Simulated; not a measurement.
## CsCl-type RbCl

Method: PBEsol, scalar-relativistic; no spin polarisation; PAW, 420 eV, 10×10×10 k-mesh. The datasets are the program's generated set soft_2.

```
Rb Cl
1.0
     3.88571    0.00000    0.00000
     0.00000    3.88571    0.00000
     0.00000    0.00000    3.88571
Rb Cl
1 1
Direct
  0.00000 0.00000 0.00000
  0.50000 0.50000 0.50000
```

The compound is reported in the structure type of the start.

Problem. What is the high-frequency dielectric tensor ε∞ (density-functional perturbation theory, local fields included)?

Solution. 2.75 (isotropic)

Problem. What is the static dielectric tensor, the lattice's part included?

Solution. 7.83 (isotropic)

Problem. List the optical modes at the zone centre without the LO–TO term, with degeneracy and infrared intensity.

Solution. 
| ω (cm⁻¹) | degeneracy | IR intensity ((D/Å)²/u) |
| --- | --- | --- |
| 100 | 3 | 4.22 |

Problem. Where do the optical modes lie for q → 0 along (0.00, 0.00, 1.00), with the long-range field?

Solution. 100 (×2), 169 cm⁻¹.

Problem. Where do the optical modes lie for q → 0 along (0.00, 1.00, 0.00), with the long-range field?

Solution. 100 (×2), 169 cm⁻¹.

Problem. Sketch the imaginary part of the dielectric function for independent particles (no excitons, no local fields), averaged over directions.

Solution. On a grid of 0.25 eV up to 12 eV it peaks at 7.50 eV with ε2 = 5.9; the gap on the mesh is 4.94 eV, and the smallest direct one, where absorption can begin, 5.03 eV.
| ħω (eV) | ε2 |
| --- | --- |
| 0.00 | 0.00 |
| 0.50 | 0.00 |
| 1.00 | 0.00 |
| 1.50 | 0.00 |
| 2.00 | 0.00 |
| 2.50 | 0.00 |
| 3.00 | 0.00 |
| 3.50 | 0.00 |
| 4.00 | 0.00 |
| 4.50 | 0.00 |
| 5.00 | 0.04 |
| 5.50 | 0.45 |
| 6.00 | 0.63 |
| 6.50 | 1.25 |
| 7.00 | 2.76 |
| 7.50 | 5.90 |
| 8.00 | 4.20 |
| 8.50 | 3.08 |
| 9.00 | 2.72 |
| 9.50 | 2.06 |
| 10.00 | 5.80 |
| 10.50 | 2.87 |
| 11.00 | 1.64 |
| 11.50 | 1.10 |
| 12.00 | 0.65 |

An ε∞ of 2.75 means a refractive index of √ε∞ = 1.66 below the gap, far above the lattice modes.

With one infrared-active mode the Lyddane–Sachs–Teller relation ties the modes to the static constant, ε0 = 7.83, which is built from the same mode and Born charges: ω_LO = ω_TO √(ε0/ε∞) = 100.4 × √(7.83/2.75) = 169 cm⁻¹, and the run has a mode at 169 cm⁻¹.

The mean Born charge of Rb is 1.24 against a formal +1. It exceeds the formal charge because moving the ion changes its mixing with the anions' p states, and electrons flow along the bond.

Semilocal functionals make the gap too small and so ε∞ somewhat too large.

RbCl appears here as a strongly ionic, polarisable lattice: ionic displacements supply more of the static dielectric constant than the electrons do. The Born charge of 1.24 is only modestly above the formal value, so the large lattice response owes less to anomalous charge transfer than to the weak restoring force against the relative motion of the two sublattices, which keeps the transverse mode at 100 cm⁻¹. The macroscopic field stiffens the longitudinal partner to 169 cm⁻¹, equally along both directions, as cubic symmetry requires.

The small electronic response fits a wide gap between filled, mainly Cl 3p states and cation-derived conduction states. Such weak electronic screening normally binds electron and hole strongly, so the calculated peak at 7.50 eV should not be assigned directly to a measured absorption line.

RbCl adopts the rock-salt structure at ambient conditions and the CsCl type under pressure; the real zone-centre frequencies establish neither the relative stability of the two phases nor dynamical stability at other wavevectors.

Wall-clock times: PBEsol single point (2 atoms), 5.3 s; PBEsol phonon run, 9.3 s. They ran on 4 threads of Arm Neoverse V1. Launch command: `dft run input.yaml --threads 4 --pin off --max-ram 8192MiB --backend cpu --events-out ev --progress --plain --runs-dir out`. Each time covers all that its run computed. The hosts were shared, and the program was a development build.
